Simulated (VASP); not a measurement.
A run of VASP 6.6.1:

The input INCAR:

```
PREC = Accurate
ENCUT = 520
EDIFF = 1E-6
ISMEAR = 0
SIGMA = 0.1
LREAL = F
LASPH = T
NELM = 150
ALGO = Normal
ISIF = 2
LWAVE = F
LCHARG = F
ISPIN = 2
MAGMOM = 1 1 0 0 0 0
LORBIT = 11
LMAXMIX = 4
GGA = PE
NBANDS = 37
```

File KPOINTS:

```
Automatic mesh
0
Gamma
  4 4 2
```

Contents of POSCAR:

```
ZrO2
1.0
    4.0944658425      0.0000000000      0.0000000000
    0.0000000000      4.0944658425      0.0000000000
    0.0000000000      0.0000000000      8.1916928736
Zr O
2 4
Direct
    0.0000000000      0.0000000000      0.0000000000
    0.0000000000      0.0000000000      0.5000000000
    0.5000000000      0.0000000000      0.0000000000
    0.0000000000      0.5000000000      0.0000000000
    0.0000000000      0.0000000000      0.2691546829
    0.0000000000      0.0000000000      0.7308453171
```

Potentials or basis: VASP PAW PBE potentials, release 64 (Zr_sv, O).

Launch:

```bash
$ cat potpaw_PBE.64/Zr_sv/POTCAR potpaw_PBE.64/O/POTCAR > POTCAR
$ mpirun -np 1 vasp_std > vasp.out
```

Hardware: 1 thread of Intel(R) Xeon(R) Platinum 8259CL CPU @ 2.50GHz (Skylake/Cascade Lake), with other jobs on the host.

Problem. How long does it take, and how much memory?

Solution. Run time: 2.2 min on 1 thread of Intel(R) Xeon(R) Platinum 8259CL CPU @ 2.50GHz (Skylake/Cascade Lake), on a shared host, peak memory 0.31 GiB. Counts: scf iterations 20, k points 12.
